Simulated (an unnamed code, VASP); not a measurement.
## TiC in VASP and in the unnamed code

File INCAR:

```
PREC = Accurate
ENCUT = 600
EDIFF = 1E-7
ISMEAR = 0
SIGMA = 0.1
LREAL = False
LASPH = True
NELM = 80
ALGO = Normal
ISIF = 3
LWAVE = False
LCHARG = False
GGA = PE
IBRION = 2
NSW = 90
EDIFFG = -0.04
```

Contents of KPOINTS:

```
regular mesh
0
Gamma
  6 6 6
```

POSCAR

```
TiC
1.0
    3.2133647700      0.0000000000      0.0000000000
   -1.6066823900      2.7828555200      0.0000000000
    0.0000000000      0.0000000000      3.1284275100
Ti C
1 1
Direct
    0.3333333300      0.6666666700      0.5000000000
    0.6666666700      0.3333333300      0.0000000000
```

Input for the unnamed code:

```yaml
crystal:
  lattice:
    - [3.21336477, 0.0, 0.0]
    - [-1.60668239, 2.78285552, 0.0]
    - [0.0, 0.0, 3.12842751]
  atoms:
    - { symbol: Ti, position: [0.33333333, 0.66666667, 0.5] }
    - { symbol: C, position: [0.66666667, 0.33333333, 0.0] }
basis:
  ecutwfc: 420
kpoints:
  mp_grid: { grid: [6, 6, 6] }
hamiltonian:
  xc: pbe
scf:
  occupations: { method: gaussian, width: 0.1 }
  lower_state_search: "off"
output:
  forces: true
  stress: true
  eigenvalues: true
relax:
  adjacent_minimum: "off"
  f_tol: 0.04
  max_steps: 70
  cell: { stress_tol: 0.4 }
```

Alike in both runs: task relaxation of cell and atoms; functional PBE; k mesh 6 × 6 × 6; occupations gaussian, width 0.1 eV; no spin polarisation.

```csv
,VASP,unnamed code
version,VASP 6.6.1,unnamed code
potentials or method,"VASP PAW PBE potentials, release 64 (Ti_sv, C)","scalar-relativistic, plane waves, PAW"
plane-wave cutoff (eV),600,420
valence electrons in the cell,16,16
```

```tsv
	VASP	unnamed code	unnamed code less VASP
gap on the k mesh at the Fermi level, each at its own relaxed structure (eV)	0.27	0.27	0.000
relaxed volume (Å³/atom)	10.82	10.83	+0.006
relaxed cell length with the largest relative difference (Å)	3.052	3.053	+0.0012
energy change over the relaxation (meV/atom)	-509	-511	-1.9
```

Caveats: the volume moved by over 15 % (VASP).

How long it took:

- unnamed code: 9 s of wall time on 1 thread of an Arm Neoverse V1, started by `dft run input.yaml --threads 1 --pin off --max-ram 2048MiB --backend cpu --events-out ev --progress --plain --runs-dir out`.

Each run was timed once on a shared host, so it is rough. The unnamed code's time covers its whole relaxation, of 7 steps. The unnamed code was a development build.
